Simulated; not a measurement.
# Mg₂Ge (Fm-3m) at 2 levels of theory

One geometry, relaxed with PBE; plane waves with PAW potentials, scalar-relativistic. No spin polarisation. Gaps are the least over mesh and band path; pressure is positive in compression.

```cif
data_structure
_symmetry_space_group_name_H-M 'Fm-3m'
_symmetry_Int_Tables_number 225
_cell_length_a 6.4223
_cell_length_b 6.4223
_cell_length_c 6.4223
_cell_angle_alpha 90.000
_cell_angle_beta 90.000
_cell_angle_gamma 90.000
_cell_volume 264.89
loop_
_atom_site_label
_atom_site_type_symbol
_atom_site_symmetry_multiplicity
_atom_site_Wyckoff_symbol
_atom_site_fract_x
_atom_site_fract_y
_atom_site_fract_z
_atom_site_occupancy
Mg1 Mg 8 c 0.25000 0.75000 0.75000 1
Ge1 Ge 4 b 0.50000 0.00000 0.00000 1
```

```tsv
level	cutoff (eV)	k mesh	gap (eV)	pressure (GPa)
PBE	420	10×10×10	0.17	0.0
```

Problem. What comes out on the same cell with PBEsol?

Solution.
```json
{"level": "PBEsol", "cutoff (eV)": "420", "k mesh": "10×10×10", "gap (eV)": "0.11", "pressure (GPa)": "-1.4"}
```

The cell was reached from a generator's guess, though it ends in a space group that the part of the Crystallography Open Database at hand lists for this formula.

Wall-clock times with 3 atoms in the input, where recorded: PBE cell relaxation (2 runs), 21 to 99 s each; PBE single point, 72 s; PBEsol single point, 73 s. They ran on one thread of Intel Xeon at 2.5 GHz (Skylake/Cascade Lake). The times give a sense of scale, and aren't a controlled comparison. The hosts were shared with other jobs. The program was a development build.
